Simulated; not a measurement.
# Si: a trial structure relaxed, part 2 of 2

The task: take a trial cell of Si to zero force and stress.

DFT PBE, scalar-relativistic, plane waves, PAW. Earlier steps stand in the parts before.

### 4 Relaxation on the finer mesh

The end of the coarse run is made exact in the group found at a tolerance of 0.06 Å and reduced to its primitive cell.

input.yaml

```yaml
crystal:
  lattice:
    - [0.0, 5.1271553588, 5.1271553588]
    - [5.1271553588, 0.0, 5.1271553588]
    - [5.1271553588, 5.1271553588, 0.0]
  atoms:
    - { symbol: Si, position: [0.25, 0.25, 0.25] }
    - { symbol: Si, position: [0.8828953193, 0.8828953193, 0.8828953193] }
    - { symbol: Si, position: [0.8828953193, 0.8828953193, 0.3513140422] }
    - { symbol: Si, position: [0.8828953193, 0.3513140422, 0.8828953193] }
    - { symbol: Si, position: [0.3513140422, 0.8828953193, 0.8828953193] }
    - { symbol: Si, position: [0.6486859578, 0.1171046807, 0.1171046807] }
    - { symbol: Si, position: [0.1171046807, 0.1171046807, 0.6486859578] }
    - { symbol: Si, position: [0.1171046807, 0.6486859578, 0.1171046807] }
    - { symbol: Si, position: [0.1171046807, 0.1171046807, 0.1171046807] }
    - { symbol: Si, position: [0.75, 0.75, 0.75] }
basis:
  ecutwfc: 420
kpoints:
  mp_grid: { grid: [6, 6, 6] }
hamiltonian:
  xc: pbe
scf:
  occupations: { method: gaussian, width: 0.01 }
output:
  forces: true
  stress: true
  eigenvalues: true
  write_density: true
  write_potential: true
  elf: true
  volumetric_format: npy
relax:
  adjacent_minimum: "off"
  f_tol: 0.01
  max_steps: 80
  cell: { stress_tol: 0.05 }
```

On the command line:

```sh
$ dft run input.yaml --threads 1 --pin off --max-ram 2560MiB --backend cpu --events-out ev --progress --plain --runs-dir out
```

The program printed (excerpt; [...] marks lines left out):

```text
Warning: RAYON_NUM_THREADS=1 ignored (pool sized by the plan → 1); use --threads N
[...]
Pseudopotentials: kind: paw
Pseudopotential: Si, paw, valence charge 4, recommended cutoff 420 eV (normal), Si.paw
Functional definition: PBE
[...]
Crystal: 10 atoms, lattice volume = 269.562 Å³
Basis set: ecut = 420 eV, 5209 PW (Γ), exchange–correlation on 100×100×100 points (8 copies of the dense FFT grid, shifted against one another)
Bands: 30, of which v1, the nominal top of the filled ones, is band 20 counted from 1 (19 counted from 0)
Symmetry: 48 space group operations
Space group: Fm-3m (ITA 225), of the structure as read, at distance tolerance 6.5e-5 Å
k-points: 16 of 216
[...]
SCF iter   1: F=—  HF=-6355.190402 eV  |F-HF|=—  |Δ(HF+E_count)|=         —  Δρ=2.32e-3  dr2=3.99e-2  ethr=1.77e-3  ⟨swp⟩=8.9  Hψ=3003  notcnv=0  defer=2
[...]
WARN: The input density's exchange-correlation potential varies sharply where the density is thin. Do not read a vacuum level from v_tot or v_xc, or from such a field of the output density. On a cell that repeats whose density bears no net charge and no dipole along the vacuum's axis use [...]
  cell:  # Å, volume = 269.2718 Å³
    - [-5.413832784951564e-35, 5.125311952525454, 5.125311952525454]
    - [5.125311952525454, 4.776911280839615e-36, 5.125311952525454]
    - [5.125311952525454, 5.125311952525454, 1.751534136307859e-35]
  atoms:
    - { symbol: Si, position: [0.24999999999999997, 0.24999999999999997, 0.24999999999999997] }
    - { symbol: Si, position: [0.8829496408039267, 0.8829496408039267, 0.8829496408039267] }
    - { symbol: Si, position: [0.8829496408039267, 0.8829496408039267, 0.3511510775882195] }
    - { symbol: Si, position: [0.8829496408039267, 0.3511510775882195, 0.8829496408039267] }
    - { symbol: Si, position: [0.3511510775882195, 0.8829496408039267, 0.8829496408039267] }
    - { symbol: Si, position: [0.6488489224117804, 0.1170503591960731, 0.1170503591960731] }
    - { symbol: Si, position: [0.11705035919607311, 0.11705035919607311, 0.6488489224117804] }
    - { symbol: Si, position: [0.1170503591960731, 0.6488489224117804, 0.1170503591960731] }
    - { symbol: Si, position: [0.11705035919607311, 0.11705035919607311, 0.11705035919607311] }
    - { symbol: Si, position: [0.7499999999999999, 0.7499999999999999, 0.7499999999999999] }
```

Wall time 16 s (1 thread of Intel Xeon 6975P-C (Granite Rapids), shared host); peak memory 0.53 GiB.

Relaxation path:

| step | E - E(step 1) (eV/cell) | largest force component (eV/Å) | pressure (GPa) | volume (Å³) |
| --- | --- | --- | --- | --- |
| 1 | 0.0000 | 0.0187 | -0.11 | 269.56 |
| 2 | -0.0003 | 0.0030 | -0.02 | 269.27 |
| 3 | -0.0003 | 0.0030 | -0.02 | 269.27 |

Step 1 is the start. Step 3 repeats the geometry before it on a plane-wave basis chosen anew for that cell, so its energy need not be comparable with the rows above.

Lengths and angles in the start's conventional setting:

|  | before | after | change |
| --- | --- | --- | --- |
| a (Å) | 10.254 | 10.251 | 0.0 % |
| b (Å) | 10.254 | 10.251 | 0.0 % |
| c (Å) | 10.254 | 10.251 | 0.0 % |
| volume (Å³/atom) | 26.96 | 26.93 | -0.1 % |
| shortest distance (Å) | 2.360 | 2.360 | 0.0 % |
| space group (0.01 Å) | Fm-3m | Fm-3m | same |

The run keeps the 48 symmetry operations of the start, so it could not have lowered the symmetry.

The maps below are laid out on this run's own conventional cell (a, b, c = 10.251, 10.251, 10.251 Å).

Density in a lattice plane of the grid's cell (edges 10.25 and 10.25 Å, at 0.117 of the third edge), which holds Si.

Ten even steps from ' ' (0.00 e/Å³) to '@' (0.52 e/Å³):
```
++**%%@@##==..                      ..==##@@%%**
@@@@==..++++::                      ::++++..==@@
%%@@++--****::..                  ..::****--++@@
====++****++--....              ....--++****++==
......::----------::..........::----------::....
        ....--++****++======++****++--....      
          ..::****--++@@%%@@++--****::..        
            ::++++..==@@@@@@==..++++::          
            ..==##@@%%**++**%%@@##==..          
            ..--##@@%%==--==%%@@##--..          
            ..==##@@%%**++**%%@@##==..          
            ::++++..==@@@@@@==..++++::          
          ..::****--++@@%%@@++--****::..        
        ....--++****++======++****++--....      
......::----------::..........::----------::....
====++****++--....              ....--++****++==
%%@@++--****::..                  ..::****--++@@
@@@@==..++++::                      ::++++..==@@
++**%%@@##==..                      ..==##@@%%**
--==%%@@##--..                      ..--##@@%%==
```
Columns run along the first of these edges and rows up along the second, over one cell in 24 and 20 even steps from the bottom left corner. Atoms in the plane (fractional): Si at (0.12, 0.88), Si at (0.62, 0.38), Si at (0.38, 0.62), Si at (0.88, 0.12), Si at (0.38, 0.38), Si at (0.88, 0.88), Si at (0.12, 0.12), Si at (0.62, 0.62).

ELF in the same plane.

Values, 12 rows by 12 columns:
```
0.83 0.33 0.45 0.37 0.03 0.00 0.00 0.00 0.03 0.37 0.45 0.33
0.91 0.44 0.69 0.59 0.12 0.03 0.01 0.03 0.12 0.59 0.69 0.45
0.37 0.37 0.59 0.47 0.59 0.37 0.37 0.37 0.59 0.47 0.59 0.37
0.01 0.03 0.12 0.59 0.69 0.45 0.92 0.45 0.69 0.59 0.12 0.03
0.00 0.00 0.03 0.37 0.44 0.33 0.83 0.33 0.45 0.37 0.03 0.00
0.00 0.00 0.01 0.37 0.91 0.83 0.22 0.83 0.92 0.37 0.01 0.00
0.00 0.00 0.03 0.37 0.45 0.33 0.83 0.33 0.45 0.37 0.03 0.00
0.01 0.03 0.12 0.59 0.69 0.45 0.91 0.44 0.69 0.59 0.12 0.03
0.37 0.37 0.59 0.47 0.59 0.37 0.37 0.37 0.59 0.47 0.59 0.37
0.92 0.45 0.69 0.59 0.12 0.03 0.01 0.03 0.12 0.59 0.69 0.45
0.83 0.33 0.45 0.37 0.03 0.00 0.00 0.00 0.03 0.37 0.44 0.33
0.22 0.83 0.92 0.37 0.01 0.00 0.00 0.00 0.01 0.37 0.91 0.83
```
Columns run along the first of these edges and rows up along the second, over one cell in 12 and 12 even steps from the bottom left corner. Atoms in the plane (fractional): Si at (0.12, 0.88), Si at (0.62, 0.38), Si at (0.38, 0.62), Si at (0.88, 0.12), Si at (0.38, 0.38), Si at (0.88, 0.88), Si at (0.12, 0.12), Si at (0.62, 0.62).

Both are smooth fields of the valence electrons: close to the nuclei they are not physical.

Outside the cores ELF peaks at 0.95 on the Si–Si line, 1.2 Å from Si.

### 5 A run with other settings

input.yaml

```yaml
crystal:
  lattice:
    - [0.0, 5.1253119525, 5.1253119525]
    - [5.1253119525, 0.0, 5.1253119525]
    - [5.1253119525, 5.1253119525, 0.0]
  atoms:
    - { symbol: Si, position: [0.25, 0.25, 0.25] }
    - { symbol: Si, position: [0.8829496408, 0.8829496408, 0.8829496408] }
    - { symbol: Si, position: [0.8829496408, 0.8829496408, 0.3511510776] }
    - { symbol: Si, position: [0.8829496408, 0.3511510776, 0.8829496408] }
    - { symbol: Si, position: [0.3511510776, 0.8829496408, 0.8829496408] }
    - { symbol: Si, position: [0.6488489224, 0.1170503592, 0.1170503592] }
    - { symbol: Si, position: [0.1170503592, 0.1170503592, 0.6488489224] }
    - { symbol: Si, position: [0.1170503592, 0.6488489224, 0.1170503592] }
    - { symbol: Si, position: [0.1170503592, 0.1170503592, 0.1170503592] }
    - { symbol: Si, position: [0.75, 0.75, 0.75] }
basis:
  ecutwfc: 420
kpoints:
  mp_grid: { grid: [6, 6, 6] }
hamiltonian:
  xc: pbe
scf:
  occupations: { method: gaussian, width: 0.01 }
  convergence: { dr2_threshold: 1.0e-20 }
  max_iter: 50
output:
  forces: true
  eigenvalues: true
  stress: true
```

On the command line:

```sh
$ dft run input.yaml --threads 1 --pin off --max-ram 2560MiB --backend cpu --events-out ev --progress --plain --runs-dir out
```

The program printed (excerpt; [...] marks lines left out):

```text
Warning: RAYON_NUM_THREADS=1 ignored (pool sized by the plan → 1); use --threads N
[...]
[... 3 set-up lines as earlier in the session ...]
[...]
Crystal: 10 atoms, lattice volume = 269.272 Å³
Basis set: ecut = 420 eV, 5209 PW (Γ), exchange–correlation on 100×100×100 points (8 copies of the dense FFT grid, shifted against one another)
Bands: 30, of which v1, the nominal top of the filled ones, is band 20 counted from 1 (19 counted from 0)
[... 2 set-up lines as earlier in the session ...]
k-points: 16 of 216
[...]
SCF iter   1: F=—  HF=-6355.190652 eV  |F-HF|=—  |Δ(HF+E_count)|=         —  Δρ=2.33e-3  dr2=4.02e-2  ethr=1.77e-3  ⟨swp⟩=8.9  Hψ=3005  notcnv=0  defer=2
[...]
SCF iter  16: F=-6355.187953 eV  HF=-6355.187953 eV  |F-HF|=3.64e-12  |Δ(HF+E_count)|=  1.82e-12  Δρ=9.15e-13  dr2=8.47e-21  ethr=1.00e-12  ⟨swp⟩=7.2  Hψ=1099  notcnv=0
[...]
SCF converged after 16 iterations
Free energy (F): -6355.187953 eV
[...]
E sigma→0 (E₀):  -6355.187953 eV
Fermi energy:    3.432471 eV
[...]
--- Forces (eV/Å), atoms counted from 1 ---
  atom   1  Si     0.00000000    -0.00000000    -0.00000000
  atom   2  Si     0.00301408     0.00301408     0.00301408
  atom   3  Si    -0.00301408    -0.00301408     0.00301408
  atom   4  Si    -0.00301408     0.00301408    -0.00301408
  atom   5  Si     0.00301408    -0.00301408    -0.00301408
  atom   6  Si    -0.00301408     0.00301408     0.00301408
  atom   7  Si     0.00301408     0.00301408    -0.00301408
  atom   8  Si     0.00301408    -0.00301408     0.00301408
[...]
--- Stress (GPa, compression-positive) ---
       -0.019406      -0.000000      -0.000000
        0.000000      -0.019406      -0.000000
        0.000000      -0.000000      -0.019406
  P = ⅓ Tr σ = -0.0194 GPa (-0.194 kbar)
--- Band table (eV; the first three rows and the last of 16) ---
[... band rows left out ...]
[...]
```

Run time: 7.7 s. Hardware: 1 thread of Intel Xeon 6975P-C (Granite Rapids), shared host; peak memory 0.49 GiB.

### 6 Checking the result

This run ends as converged. That alone doesn't make the input a sound one.

The suspect setting: scf.convergence.dr2_threshold is 1.0e-20. What could go wrong: threshold needlessly tight. No harm here: the energy lies within 1 meV an atom of the sound run's.

The way back: delete scf.convergence.dr2_threshold (the default then holds).

| run | ending | energy change | pressure (GPa) | gap (eV) | force (eV/Å) | cycles | time |
| --- | --- | --- | --- | --- | --- | --- | --- |
| step 4 | converged | 0 | 0.0 | 0.17 | 0.01 | - | 16 s |
| altered | converged | 0.0 meV/atom | 0.0 | 0.17 | 0.01 | 16 | 7.7 s |

Same state: the changed convergence setting leaves the energy within 0.5 meV/atom.

### 7 What came out

This closing draws on all 2 parts. Changes of volume or cell count from the first structure of part 1.

| quantity | value |
| --- | --- |
| symmetry at the end (tolerance 0.02 Å) | space group Fm-3m (No. 225) |
| conventional cell | a = 10.251 Å, b = 10.251 Å, c = 10.251 Å, α = 90.00°, β = 90.00°, γ = 90.00° |
| volume | 26.93 Å³/atom |
| energy over the standard state | +0.29 eV/atom |
| gap on the mesh | 0.17 eV |

In words: The space group Fm-3m (No. 225) is kept, and the volume per atom grows by 21.4 % from the first guess. It lies above the element's standard state, so it is metastable at best. No finished test with a distortion of lower symmetry is shown, so the end may be a saddle point.
